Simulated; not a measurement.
Method: DFT PBE, scalar-relativistic, plane waves, PAW. Settings: cutoff 420 eV, Γ-centred meshes spaced at most about 0.3 Å⁻¹ (2π included), Gaussian smearing. No spin polarisation in the final relaxations.

All energies are static (0 K, no zero-point motion). All come from trial cells, and lower structures may exist.

**Question.** Which of these relaxed structures of Sc3AlN4 is the lowest in energy?
A.

```cif
data_structure
_symmetry_space_group_name_H-M 'Cmmm'
_symmetry_Int_Tables_number 65
_cell_length_a 6.2250
_cell_length_b 8.8784
_cell_length_c 3.1230
_cell_angle_alpha 90.000
_cell_angle_beta 90.000
_cell_angle_gamma 90.000
_cell_volume 172.60
loop_
_atom_site_label
_atom_site_type_symbol
_atom_site_symmetry_multiplicity
_atom_site_Wyckoff_symbol
_atom_site_fract_x
_atom_site_fract_y
_atom_site_fract_z
_atom_site_occupancy
Sc1 Sc 4 e 0.25000 0.25000 0.00000 1
Sc2 Sc 2 d 0.00000 0.00000 0.50000 1
Al1 Al 2 c 0.50000 0.00000 0.50000 1
N1 N 4 g 0.73660 0.00000 0.00000 1
N2 N 4 j 0.50000 0.75298 0.50000 1
```

B.

```cif
data_structure
_symmetry_space_group_name_H-M 'P-43m'
_symmetry_Int_Tables_number 215
_cell_length_a 4.7694
_cell_length_b 4.7694
_cell_length_c 4.7694
_cell_angle_alpha 90.000
_cell_angle_beta 90.000
_cell_angle_gamma 90.000
_cell_volume 108.49
loop_
_atom_site_label
_atom_site_type_symbol
_atom_site_symmetry_multiplicity
_atom_site_Wyckoff_symbol
_atom_site_fract_x
_atom_site_fract_y
_atom_site_fract_z
_atom_site_occupancy
Sc1 Sc 3 c 0.50000 0.00000 0.50000 1
Al1 Al 1 a 0.00000 0.00000 0.00000 1
N1 N 4 e 0.76291 0.23709 0.23709 1
```

**Answer.** A. It has Sc and Al ordered on rock salt sites, space group Cmmm (No. 65); the next, B, with Sc and Al ordered on zinc blende sites, space group P-43m (No. 215), lies 173 meV/atom higher. Counting N atoms around Al and Sc (those within 1.25 times the shortest such distance or 1.15 times the sum of covalent radii), the lowest has Sc 6, Al 6 and the next has Sc 4, Al 4.

Cells relaxed within their symmetry can be saddle points. Some structure types and database cells were kept out of the candidates from the start, so a known form may be missing.

Timing: of two of the runs behind this (PBE cell relaxation; inputs of 8 atoms), the shorter took 10 s of wall time and the longer 50 s, on one thread of Intel Xeon 6975P-C (Granite Rapids). Launch command: `dft run input.yaml --threads 1 --pin off --max-ram 2560MiB --backend cpu --events-out ev --progress --plain --runs-dir out`. The hosts were shared, and the program was a development build.
